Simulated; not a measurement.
All numbers below come from an electronic-structure code, DFT PBE, scalar-relativistic, plane waves, PAW. All cells share a 420 eV cutoff and Γ-centred k meshes spaced at most about 0.3 Å⁻¹ (about 0.25 or finer for metals, 2π included). No spin polarisation.

Temperature and zero-point effects are left out.

Two relaxed structures of Zn₅CdTe₆:

A.

```
CELL_PARAMETERS angstrom
4.41486 0.00000 0.00000
0.00000 4.41486 0.00000
0.00000 0.00000 18.80934
ATOMIC_POSITIONS crystal
Zn 0.50000 0.50000 0.17526
Zn 0.00000 0.00000 0.33764
Zn 0.50000 0.50000 0.50000
Zn 0.00000 0.00000 0.66236
Zn 0.50000 0.50000 0.82474
Cd 0.00000 0.00000 0.00000
Te 0.50000 0.00000 0.25648
Te 0.00000 0.50000 0.41882
Te 0.50000 0.00000 0.58118
Te 0.00000 0.50000 0.74352
Te 0.50000 0.00000 0.90539
Te 0.00000 0.50000 0.09461
```

B.

```
CELL_PARAMETERS angstrom
4.13231 0.00000 0.00000
0.00000 4.13231 0.00000
0.00000 0.00000 17.49212
ATOMIC_POSITIONS crystal
Zn 0.00000 0.00000 0.67055
Zn 0.50000 0.50000 0.83668
Zn 0.00000 0.00000 0.00000
Zn 0.50000 0.50000 0.16332
Zn 0.00000 0.00000 0.32945
Cd 0.50000 0.50000 0.50000
Te 0.00000 0.00000 0.83815
Te 0.50000 0.50000 0.00000
Te 0.00000 0.00000 0.16185
Te 0.50000 0.50000 0.32423
Te 0.00000 0.00000 0.50000
Te 0.50000 0.50000 0.67576
```

Task: Which form is favoured at zero pressure, and by what margin per atom?

Result: A is lower, by 284 meV/atom. A has Zn and Cd ordered on zinc blende sites, space group P-4m2 (No. 115), 30.6 Å³/atom and a gap of 0.93 eV on its mesh; B has Zn and Cd ordered on rock salt sites, space group P4/mmm (No. 123), 24.9 Å³/atom and no gap. Counting Te atoms around Cd and Zn (those within 1.25 times the shortest such distance or 1.15 times the sum of covalent radii, 1.27 where that leaves under three), A has Zn 4, Cd 4 and B has Zn 6, Cd 6. The lower one is the more open, so pressure narrows the difference. In A, Zn on a site of symmetry 2mm has 4 Te at 2.68 Å; Cd has 4 Te at 2.84 Å; Te on its first site is surrounded by 4 Zn at 2.68 Å; 4 more sites not described. In B, Zn on a site of symmetry 4mm has 6 Te at 2.92–2.98 Å; Cd has 6 Te at 2.92–3.07 Å; around Te on a site of symmetry 4mm lie 6 Zn at 2.83–2.93 Å; 5 more sites not described. Both come from invented guesses.

These runs have no spin–orbit coupling, which can matter for Te. Kohn–Sham gaps at this level usually fall short of measured ones. The missing spin–orbit coupling can work the other way here. Cells relaxed within their symmetry can be saddle points.
